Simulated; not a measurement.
Structure optimisation: gallium, simple cubic

Theory: DFT, LDA (PW92), plane waves (420 eV) with PAW, scalar-relativistic. The PAW files were generated under PBE, with cores re-solved for the functional.

k-point mesh 11×11×11, Fermi-Dirac smearing 0.1 eV, no spin polarisation. Cell and atoms relax.

Starting structure:

```
CELL_PARAMETERS angstrom
2.76603 0.00000 0.00000
0.00000 2.76603 0.00000
0.00000 0.00000 2.76603
ATOMIC_POSITIONS crystal
Ga 0.00000 0.00000 0.00000
```

Q: The pressure at the start is -6.4 GPa. By how much does the volume change?

A: From 21.16 to 18.08 Å³ per atom, -14.5 %. The final cell has a = 2.625 Å.

Q: How much energy does the relaxation gain?

A: 71.4 meV per atom.

Path of the relaxation (the plane waves are chosen anew near the end, which can shift the energy a little):

```json
{"step": "0", "E − E(final) (meV/atom)": "71.38", "V (Å³/atom)": "21.163", "P (GPa)": "-6.38", "max force (eV/Å)": "0.000"}
{"step": "1", "E − E(final) (meV/atom)": "1.59", "V (Å³/atom)": "18.519", "P (GPa)": "-1.36", "max force (eV/Å)": "0.000"}
{"step": "2", "E − E(final) (meV/atom)": "-0.16", "V (Å³/atom)": "17.914", "P (GPa)": "0.55", "max force (eV/Å)": "0.000"}
{"step": "3", "E − E(final) (meV/atom)": "-0.41", "V (Å³/atom)": "18.085", "P (GPa)": "-0.03", "max force (eV/Å)": "0.000"}
{"step": "4", "E − E(final) (meV/atom)": "0.00", "V (Å³/atom)": "18.085", "P (GPa)": "-0.04", "max force (eV/Å)": "0.000"}
```

The run behind this took 1.8 s (wall time) on 2 threads (processor not recorded). The program was a development build.
